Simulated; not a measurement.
**Pressure against volume in Be3ZnSe**

It was reached by relaxing an invented guess, and it needn't be the stable form of this composition.

These are results of DFT PBE, scalar-relativistic, plane waves, PAW, not measurements. Plane waves to 420 eV, a 12×12×4 mesh through Γ for the 10-atom cell and 0.10 eV Gaussian smearing; no spin polarisation.

```
CELL_PARAMETERS angstrom
3.66218 0.00000 0.00000
-1.83109 3.17154 0.00000
0.00000 0.00000 11.97194
ATOMIC_POSITIONS crystal
Be 0.33333 0.66667 0.08834
Be 0.33333 0.66667 0.48077
Be 0.33333 0.66667 0.68508
Be 0.66667 0.33333 0.35869
Be 0.66667 0.33333 0.73193
Be 0.00000 0.00000 0.63695
Zn 0.66667 0.33333 0.54858
Zn 0.00000 0.00000 0.82503
Se 0.33333 0.66667 0.28390
Se 0.00000 0.00000 0.03274
```

The cell was set to several volumes, with shape and atoms relaxed at each where symmetry leaves them free. Pressure is positive in compression, and energies count from the lowest row. No row has a gap on its mesh.

```csv
row,V (Å³/atom),P (GPa),ΔE (meV/atom)
1,12.236,12.75,59.5
2,12.654,?,?
3,13.071,5.39,13.3
4,13.488,2.49,3.1
5,13.905,0.01,0.0
6,14.322,-2.10,2.8
7,14.739,-3.85,10.6
8,15.296,-5.47,27.2
```

Question: Find B = −V·ΔP/ΔV from rows 4 and 6 and from rows 1 and 3, and from the two its slope B′ and its value B0 at zero pressure.

Answer: Rows 4 and 6 give −(13.488 + 14.322)/2 × (-2.10 − (2.49))/(14.322 − 13.488) = 76.5 GPa at a mean pressure of 0.20 GPa. Rows 1 and 3 give −(12.236 + 13.071)/2 × (5.39 − (12.75))/(13.071 − 12.236) = 111.5 GPa at a mean pressure of 9.07 GPa. So B′ = (111.5 − 76.5)/(9.07 − (0.20)) = 3.95 and B0 = 76.5 − 3.95 × (0.20) = 75.7 GPa. A third-order Birch–Murnaghan fit to all the energies gives B0 = 75.0 GPa and B′ = 4.5.

Question: Estimate the pressure and energy of row 2.

Answer: From row 5, V0 = 13.905 × (1 + (0.01)/75.7) = 13.907 Å³/atom. Murnaghan's form P = (B0/B′)·[(V0/V)^B′ − 1] gives (75.7/3.95) × [(13.907/12.654)^3.95 − 1] = 8.66 GPa; the computed pressure is 8.79 GPa, so the estimate is off by -0.13 GPa. The work of compression from row 3, with the mean of the two pressures, gives ΔE = 13.3 + (8.66 + 5.39)/2 × (13.071 − 12.654)/160.2 × 1000 = 31.6 meV/atom (1 eV/Å³ = 160.2 GPa); the computed value is 31.6 meV/atom.

All volumes keep the k mesh of the relaxed cell. A later test with randomly moved atoms came back to the same energy, though modes that don't fit the test's cell weren't probed.

Wall time of the runs with 10 atoms in the input, where recorded: PBE fixed-volume relaxation (7 runs), 3.8 to 6.9 min each; PBE cell relaxation (2 runs), 2.1 to 7.8 min each. They ran on one thread of AMD EPYC 7R43 (Zen 3). Launch command: `dft run input.yaml --threads 1 --pin off --max-ram 2560MiB --backend cpu --events-out ev --progress --plain --runs-dir out`. Each time covers all that its run computed. The hosts were shared with other jobs. The program was a development build.
